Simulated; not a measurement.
## Notes on RhO$_{2}$

```yaml
crystal:
  lattice:
    - [4.67703, 0.00000, 0.00000]
    - [0.00000, 4.67703, 0.00000]
    - [0.00000, 0.00000, 3.07445]
  atoms:
    - { symbol: Rh, position: [0.00000, 0.00000, 0.00000] }
    - { symbol: Rh, position: [0.50000, 0.50000, 0.50000] }
    - { symbol: O, position: [0.30400, 0.30400, 0.00000] }
    - { symbol: O, position: [0.69600, 0.69600, 0.00000] }
    - { symbol: O, position: [0.80400, 0.19600, 0.50000] }
    - { symbol: O, position: [0.19600, 0.80400, 0.50000] }
```

Method: PBE, with U_eff = 3.21 eV on Rh d (all-electron-ortho-atomic projectors), spin-orbit coupling; PAW, plane waves to 420 eV, 4×4×6 Γ-centred mesh, fermi-dirac occupations (width 0.0388 eV), atoms fixed.

The state carries no moments; the state need not be the lowest.

**Question.** Is the cell too large or too small?

**Answer.** The pressure is -8.5 GPa (compression positive), so with the atoms held at these fractions the cell would first shrink. The principal stresses -11.0, -11.0, -3.6 GPa differ, so its shape would change too.

**Question.** What happens at the Fermi level?

**Answer.** It is a metal, with about 4.3 states/eV a cell as the mean within 0.25 eV of the Fermi level, mostly O p (61 %) and Rh d (37 %).

**Question.** Where is the largest force?

**Answer.** The largest is on O3 (and as large on other atoms): 0.10 eV/Å, components (0.07, 0.07, 0.00). It makes 180° with the line to a nearest neighbour, Rh1 at 2.01 Å, pointing away from it.

**Question.** Which element gives electrons and which takes them?

**Answer.** Bader charges in e: Rh +1.56, O -0.78. In the mean Rh gives up most and O takes most.

Origin: a known structure type with other elements, at an estimated volume, so it need not be a known compound. Caveats: started without moments under time reversal, so no moment could form; the k mesh is coarse if the cell is a metal.

Timing: the run behind this (6 atoms in its input) took 63 s (wall time) on 2 threads (processor not recorded). The program was a development build.
